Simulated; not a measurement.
## SCF log, CrGa7N8

CrGa7N8 is taken as a small unrelaxed cell with one substitutional d or f atom, 16 atoms in the cell. One Ga of COD entry 1536825 is replaced by Cr, with no charge compensation. Forces or pressure are large, so the cell is far from its computed equilibrium.

Computed with a development build ahead of 0.2.0, DFT, LDA+U, PAW, plane waves, scalar-relativistic.

The input:

```yaml
crystal:
  lattice:
    - [3.985, 0.0, 0.0]
    - [0.0, 7.97, 0.0]
    - [0.0, 0.0, 3.985]
  atoms:
    - { symbol: Ga, position: [0.5, 0.0, 0.0] }
    - { symbol: Ga, position: [0.5, 0.5, 0.0] }
    - { symbol: "N", position: [0.0, 0.0, 0.0] }
    - { symbol: "N", position: [0.0, 0.5, 0.0] }
    - { symbol: Ga, position: [0.5, 0.25, 0.5] }
    - { symbol: Ga, position: [0.5, 0.75, 0.5] }
    - { symbol: "N", position: [0.0, 0.25, 0.5] }
    - { symbol: "N", position: [0.0, 0.75, 0.5] }
    - { symbol: Ga, position: [0.0, 0.0, 0.5] }
    - { symbol: Ga, position: [0.0, 0.5, 0.5] }
    - { symbol: "N", position: [0.5, 0.0, 0.5] }
    - { symbol: "N", position: [0.5, 0.5, 0.5] }
    - { symbol: Ga, position: [0.0, 0.25, 0.0] }
    - { symbol: Cr, position: [0.0, 0.75, 0.0], spin: 3.0 }
    - { symbol: "N", position: [0.5, 0.25, 0.0] }
    - { symbol: "N", position: [0.5, 0.75, 0.0] }
  symmetry: { detect: false, time_reversal: true }
magnetization:
  spin_polarized: true
hamiltonian:
  xc: lda
  pseudopotentials: { kind: paw }
  hubbard:
    sites:
      - { site: 13, l: d, u_eff: 3.7, starting_ns: [{ spin: up, occupation_matrix: s13up }, { spin: down, occupation_matrix: s13down }] }
    occupation_matrices:
      s13up:
        matrix:
          - [1.0e-06, 0.0, 0.0, 0.0, 0.0]
          - [0.0, 1.0e-06, 0.0, 0.0, 0.0]
          - [0.0, 0.0, 0.999999, 0.0, 0.0]
          - [0.0, 0.0, 0.0, 0.999999, 0.0]
          - [0.0, 0.0, 0.0, 0.0, 0.999999]
      s13down:
        matrix:
          - [1.0e-06, 0.0, 0.0, 0.0, 0.0]
          - [0.0, 1.0e-06, 0.0, 0.0, 0.0]
          - [0.0, 0.0, 1.0e-06, 0.0, 0.0]
          - [0.0, 0.0, 0.0, 1.0e-06, 0.0]
          - [0.0, 0.0, 0.0, 0.0, 1.0e-06]
basis:
  ecutwfc: 420
kpoints:
  mp_grid: { grid: [2, 1, 2] }
scf:
  occupations: { method: fermi_dirac, width: 0.01 }
  lower_state_search: "off"
  max_iter: 200
output:
  forces: true
  stress: true
```

Command:
```sh
dft run input.yaml --threads 4 --pin off --max-ram 9216MiB --backend cpu --events-out ev --progress --plain --runs-dir out
```

Output (shortened):

```
Ga: projections on atomic orbitals take those of the free atom [Ar] 3d10 4s2 4p1, of charge +0.00 (hamiltonian.pseudopotentials.projection_atoms); the dataset's partial waves leave at most 1.1e-6 of an orbital's norm unspanned inside its sphere
N: projections on atomic orbitals take those of the free atom [He] 2s2 2p3, of charge +0.00 (hamiltonian.pseudopotentials.projection_atoms); the dataset's partial waves leave at most 9.3e-9 of an orbital's norm unspanned inside its sphere
Cr: projections on atomic orbitals take those of the free atom [Ne] 3s2 3p6 3d5 4s1, of charge +0.00 (hamiltonian.pseudopotentials.projection_atoms); the dataset's partial waves leave at most 7.0e-7 of an orbital's norm unspanned inside its sphere
Pseudopotentials: kind: paw
Pseudopotential: Ga, paw, valence charge 13, recommended cutoff 420 eV (normal), Ga.paw
Pseudopotential: N, paw, valence charge 5, recommended cutoff 420 eV (normal), N.paw
Pseudopotential: Cr, paw, valence charge 14, recommended cutoff 420 eV (normal), Cr.paw
Functional definition: SPW92
Crystal: 16 atoms, lattice volume = 126.565 Å³
Basis set: ecut = 420 eV, 2475 PW (Γ)
Bands: 90, of which v1, the nominal top of the filled ones, is band 73 counted from 1 (72 counted from 0)
Symmetry: 1 space group operations
k-points: 4
Non-local potential: Ga, projectors of the file, l = 0: 2, l = 1: 2, l = 2: 3, l = 3: 1
Non-local potential: N, projectors of the file, l = 0: 2, l = 1: 2, l = 2: 1
Non-local potential: Cr, projectors of the file, l = 0: 3, l = 1: 2, l = 2: 3, l = 3: 1
PAW frozen core: Ga, regenerated for the run's functional, and the local potential with it (the file was generated under x = pbe(κ = 0.804, μ = 0.2195149727645171), c = pbe(β = 0.06672455060314922))
PAW frozen core: N, regenerated for the run's functional, and the local potential with it (the file was generated under x = pbe(κ = 0.804, μ = 0.2195149727645171), c = pbe(β = 0.06672455060314922))
PAW frozen core: Cr, regenerated for the run's functional, and the local potential with it (the file was generated under x = pbe(κ = 0.804, μ = 0.2195149727645171), c = pbe(β = 0.06672455060314922))
Initial density: superposition of atomic densities (chi_scale 0.1, normalization cell, long waves kept (reshape's long-wave potential 0.17 eV rms))
Starting moments: Σ|m| = 3 μB on 1 of 16 sites
Initial wavefunctions: pseudopotential atomic-orbital guess
Functional: x = slater, c = lda
SCF iter   1: F=—  HF=-32264.348664 eV  |F-HF|=—  |Δ(HF+E_count)|=         —  Δρ=8.29e-2 (↑8.29e-2 ↓7.00e-2)  dr2=2.44e1  dr2_m=6.26e-1  M=2.981 μB ∫|m|=3.185 μB  β_m=0.30  ethr=3.10e-3  ⟨swp⟩=6.5  Hψ=2507  notcnv=0  defer=18
preconditioner: auto → Resta (q_TF=auto, 2.791 Å⁻¹)  ε∞=5.7  [insulator: Δε(μ)=0.071 eV  Ē_g=17.873 eV  σ=0.010 eV  W_gap=0.94  n_scr=46 (ndim 8)  ℏωp=38.6 eV  f_vac=0.000  D(μ)=1.88/eV (n_scr^D=8)  ε∞_Penn≈5.7]
spin=Collinear: Resta preconditioning applied to the charge; magnetization (m = ρ↑ − ρ↓) channel mixes plain (no charge-response kernel on spin).
SCF iter   2: F=—  HF=-32259.320648 eV  |F-HF|=—  |Δ(HF+E_count)|=    5.03e0  Δρ=4.08e-2 (↑4.08e-2 ↓4.04e-2)  dr2=5.98e0  dr2_m=1.34e-1  M=3.000 μB ∫|m|=3.284 μB  β_m=1.00  ethr=3.10e-3  ⟨swp⟩=3.1  Hψ=1509  notcnv=0  defer=87
SCF iter   3: F=—  HF=-32258.440836 eV  |F-HF|=—  |Δ(HF+E_count)|=   8.80e-1  Δρ=2.53e-2 (↑2.53e-2 ↓1.74e-2)  dr2=1.40e0  dr2_m=8.14e-2  M=3.000 μB ∫|m|=3.402 μB  β_m=1.00  ethr=3.10e-3  ⟨swp⟩=3.4  Hψ=1160  notcnv=0  defer=82
SCF iter   4: F=—  HF=-32259.129878 eV  |F-HF|=—  |Δ(HF+E_count)|=   6.89e-1  Δρ=4.92e-2 (↑4.92e-2 ↓9.77e-3)  dr2=5.22e0  dr2_m=5.00e-1  M=2.500 μB ∫|m|=3.013 μB  β_m=0.30  ethr=9.66e-4  ⟨swp⟩=3.4  Hψ=1463  notcnv=0  defer=83
SCF iter   5: F=—  HF=-32258.853577 eV  |F-HF|=—  |Δ(HF+E_count)|=   2.76e-1  Δρ=1.23e-2 (↑1.23e-2 ↓6.69e-3)  dr2=1.36e-1  dr2_m=4.29e-2  M=3.000 μB ∫|m|=3.385 μB  β_m=1.00  ethr=9.66e-4  ⟨swp⟩=2.9  Hψ=1380  notcnv=0  defer=88
SCF iter   6: F=—  HF=-32259.193486 eV  |F-HF|=—  |Δ(HF+E_count)|=   3.40e-1  Δρ=7.89e-3 (↑7.89e-3 ↓3.43e-3)  dr2=1.75e-1  dr2_m=7.68e-3  M=3.000 μB ∫|m|=3.443 μB  β_m=1.00  ethr=9.35e-5  ⟨swp⟩=3.2  Hψ=1446  notcnv=0  defer=90
SCF iter   7: F=—  HF=-32259.382398 eV  |F-HF|=—  |Δ(HF+E_count)|=   1.89e-1  Δρ=3.41e-3 (↑3.41e-3 ↓2.16e-3)  dr2=4.68e-2  dr2_m=1.02e-3  M=3.000 μB ∫|m|=3.447 μB  β_m=1.00  ethr=9.35e-5  ⟨swp⟩=2.5  Hψ=1027  notcnv=0  defer=95
SCF iter   8: F=—  HF=-32259.496038 eV  |F-HF|=—  |Δ(HF+E_count)|=   1.14e-1  Δρ=1.91e-3 (↑1.91e-3 ↓1.27e-3)  dr2=1.56e-2  dr2_m=5.79e-4  M=3.000 μB ∫|m|=3.445 μB  β_m=0.30  ethr=3.23e-5  ⟨swp⟩=2.6  Hψ=937  notcnv=0  defer=91
Mixer restart at iter 8: flushing history
spin-set hold released at iteration 8 (site moments contracting): the magnetisation degrees of freedom join the quasi-Newton model from the next iteration; the mixer history was flushed
SCF iter   9: F=—  HF=-32259.582942 eV  |F-HF|=—  |Δ(HF+E_count)|=   8.69e-2  Δρ=8.57e-3 (↑8.57e-3 ↓7.96e-4)  dr2=4.45e-2  dr2_m=2.21e-2  M=3.000 μB ∫|m|=3.271 μB  β_m=0.65  ethr=1.08e-5  ⟨swp⟩=2.6  Hψ=1067  notcnv=0  defer=91
SCF iter  10: F=—  HF=-32259.725786 eV  |F-HF|=—  |Δ(HF+E_count)|=   1.43e-1  Δρ=5.74e-3 (↑5.74e-3 ↓1.18e-3)  dr2=1.54e-2  dr2_m=1.18e-2  M=3.000 μB ∫|m|=3.238 μB  β_m=0.82  ethr=1.08e-5  ⟨swp⟩=3.1  Hψ=1330  notcnv=0  defer=91
SCF iter  11: F=—  HF=-32259.788033 eV  |F-HF|=—  |Δ(HF+E_count)|=   6.22e-2  Δρ=2.92e-3 (↑2.92e-3 ↓7.08e-4)  dr2=1.14e-2  dr2_m=2.39e-3  M=3.000 μB ∫|m|=3.197 μB  β_m=0.82  ethr=1.06e-5  ⟨swp⟩=2.6  Hψ=1390  notcnv=0  defer=91
SCF iter  12: F=—  HF=-32259.785497 eV  |F-HF|=—  |Δ(HF+E_count)|=   2.54e-3  Δρ=2.29e-3 (↑2.29e-3 ↓2.95e-4)  dr2=3.72e-3  dr2_m=1.74e-3  M=3.000 μB ∫|m|=3.195 μB  β_m=0.86  ethr=7.84e-6  ⟨swp⟩=2.6  Hψ=1081  notcnv=0  defer=91
SCF iter  13: F=—  HF=-32259.787883 eV  |F-HF|=—  |Δ(HF+E_count)|=   2.39e-3  Δρ=1.47e-3 (↑1.47e-3 ↓1.05e-4)  dr2=1.75e-3  dr2_m=6.63e-4  M=3.000 μB ∫|m|=3.187 μB  β_m=0.72  ethr=2.56e-6  ⟨swp⟩=2.2  Hψ=1044  notcnv=0  defer=91
SCF iter  14: F=—  HF=-32259.788496 eV  |F-HF|=—  |Δ(HF+E_count)|=   6.13e-4  Δρ=1.14e-3 (↑1.14e-3 ↓2.95e-5)  dr2=1.09e-3  dr2_m=3.83e-4  M=3.000 μB ∫|m|=3.185 μB  β_m=0.86  ethr=1.20e-6  ⟨swp⟩=1.6  Hψ=689  notcnv=0  defer=91
SCF iter  15: F=—  HF=-32259.789157 eV  |F-HF|=—  |Δ(HF+E_count)|=   6.61e-4  Δρ=5.82e-4 (↑5.82e-4 ↓4.67e-5)  dr2=3.10e-4  dr2_m=9.75e-5  M=3.000 μB ∫|m|=3.182 μB  β_m=0.90  ethr=7.50e-7  ⟨swp⟩=2.1  Hψ=987  notcnv=0  defer=91
SCF iter  16: F=—  HF=-32259.789301 eV  |F-HF|=—  |Δ(HF+E_count)|=   1.44e-4  Δρ=3.21e-4 (↑3.21e-4 ↓1.31e-5)  dr2=8.60e-5  dr2_m=3.05e-5  M=3.000 μB ∫|m|=3.181 μB  β_m=0.77  ethr=2.14e-7  ⟨swp⟩=2.0  Hψ=970  notcnv=0  defer=91
SCF iter  17: F=—  HF=-32259.789379 eV  |F-HF|=—  |Δ(HF+E_count)|=   7.77e-5  Δρ=6.82e-6 (↑5.77e-6 ↓6.82e-6)  dr2=5.27e-8  dr2_m=3.01e-8  M=3.000 μB ∫|m|=3.179 μB  β_m=0.88  ethr=6.90e-11  ⟨swp⟩=4.1  Hψ=3412  notcnv=0
SCF iter  18: F=-32259.789379 eV  HF=-32259.789379 eV  |F-HF|=1.04e-8  |Δ(HF+E_count)|=   3.15e-8  Δρ=2.28e-6 (↑2.28e-6 ↓2.14e-6)  dr2=1.36e-8  dr2_m=2.44e-9  M=3.000 μB ∫|m|=3.180 μB  ethr=3.64e-11  ⟨swp⟩=2.2  Hψ=2278  notcnv=0
WARN: hamiltonian.hubbard: on 1 of 2 specified blocks the occupation matrix of this SCF's result fails the test of the specified filling. At site 13 ↑ (sites count from 0 in the list of atoms of the cell that this SCF solves) the least filled combination of the orbitals specified full has occupation 0.390, and the fullest combination of the orbitals specified empty has occupation 0.994; the filling counts as kept where the first is at least 0.75 and exceeds the second by more than 0.25. [...]
SCF 1 converged in 18 iterations: F = -32259.789379 eV  dr2 = 1.36e-8
  greatest PAW one-centre occupation: 1.000 electrons in one spin orbital (limit 2), on the Cr atom at site 13 (counted from 0), in its partial waves of l = 0
SCF converged after 18 iterations
Magnetization: 3.0000 μB (74.0000 up, 71.0000 down)
Absolute magnetization: 3.1858 μB (∫|ρ↑−ρ↓|, with the PAW one-centre terms)
Spin contamination: 0.0224 ħ² per cell (⟨S²⟩ above its minimum at these occupations)
Per-site moments (μB) at R_I (Å): [(0.0050, 0.8219), (0.0050, 0.8219), (-0.0002, 0.8219), (-0.0002, 0.8219), (0.0001, 0.8219), (0.0092, 0.8219), (-0.0042, 0.8219), (0.0164, 0.8219), (0.0050, 0.8219), (0.0050, 0.8219), (0.0067, 0.8219), (0.0067, 0.8219), (-0.0032, 0.8219), (2.3581, 0.8219), (-0.0042, 0.8219), (0.0164, 0.8219)]
Free energy (F): -32259.789379 eV
Harris-Foulkes:  -32259.789379 eV  (|F-HF|=1.04e-8)
Internal energy: -32259.789379 eV  (E = F + TS)
E sigma→0 (E₀):  -32259.789379 eV
Fermi energy:    17.332721 eV
--- Per-component energies (eV) ---
  E_band       = 564.490924
  E_kinetic    = 2283.332512
  E_local      = -11941.299349  (includes V_loc(G=0)·N_el)
  E_nonlocal   = 3508.928210
  E_hartree    = 5669.648542
  E_xc         = -1115.727186
  E_vxc        = -1223.821939  (∫ρ·V_xc dr)
  E_hubbard    = 2.126393  (on-site DFT+U / exact-exchange correction)
  E_vhub       = -4.224003  (the Hubbard potential's part of the band-sum identity)
  E_paw        = -15537.805155  (= ΣΔE_a)
  E_vpaw       = -3397.720653  (= ΣTr[D̂ρ^β])
  E_aug_tail   = 0.001192  (compensation charges beyond the density's cutoff)
  E_ewald      = -15142.099373
  E_core_change = 13.104836  (= ΣΔE_core)
  E_smearing   = -0.000000  (= −TS)
  E_closure    = 0.000000  (closes the sum)
  Σ components = -32259.789379   (vs F -32259.789379, Δ=0.00e0)
--- Specified on-site occupations, and those of the state reported ---
  electrons in the specified blocks: 3.0000 specified, 4.5820 found
  site 13 (l=d) ↑: largest change of an orbital's occupation 0.9942; electrons 3.0000 specified, 3.7219 found; spectral distance 0.5270
  site 13 (l=d) ↓: largest change of an orbital's occupation 0.3028; electrons 0.0000 specified, 0.8602 found; spectral distance 0.4394
--- Forces (eV/Å), atoms counted from 1 ---
  atom   1  Ga    -0.00000001    -0.27156693     0.00000000
  atom   2  Ga     0.00000000     0.27156692    -0.00000000
  atom   3  N      0.00000002     0.11296086     0.00000001
  atom   4  N     -0.00000004    -0.11296094    -0.00000005
  atom   5  Ga     0.00000001     0.00000007     0.00000001
  atom   6  Ga    -0.00000000    -0.00000008     0.00000001
  atom   7  N      0.00000008     0.00000013     0.00000001
  atom   8  N      0.00000000    -0.00000015     0.00000001
  atom   9  Ga    -0.00000000    -0.27161205    -0.00000001
  atom  10  Ga     0.00000000     0.27161205     0.00000002
  atom  11  N     -0.00000003     0.14157415     0.00000000
  atom  12  N     -0.00000003    -0.14157415     0.00000002
  atom  13  Ga     0.00000001     0.00000003     0.00000000
  atom  14  Cr     0.00000000    -0.00000003    -0.00000002
  atom  15  N      0.00000007     0.00000010     0.00000002
  atom  16  N     -0.00000002    -0.00000008    -0.00000002
  max |Σ_I F_I| component: 8.36e-8 eV/Å
--- Stress (GPa, compression-positive) ---
       50.242850       0.000000       0.000000
        0.000000      49.742440       0.000000
        0.000000       0.000000      50.242719
  P = ⅓ Tr σ = 50.0760 GPa (500.760 kbar)
```

Among 13 converged runs of this cell from various starts and settings, this end is the lowest found.

A static U favours moments and orbital order; the result depends on U and need not be the measured state. With one magnetic atom in the cell its copies can only be parallel; orders in a larger cell may lie lower. The mesh is coarse, so energy differences (and at times their sign) aren't converged.

The run took 5.6 s on 4 threads of AMD EPYC 7R13 Processor (Zen 3), with other jobs on the host, peak memory 0.57 GiB.
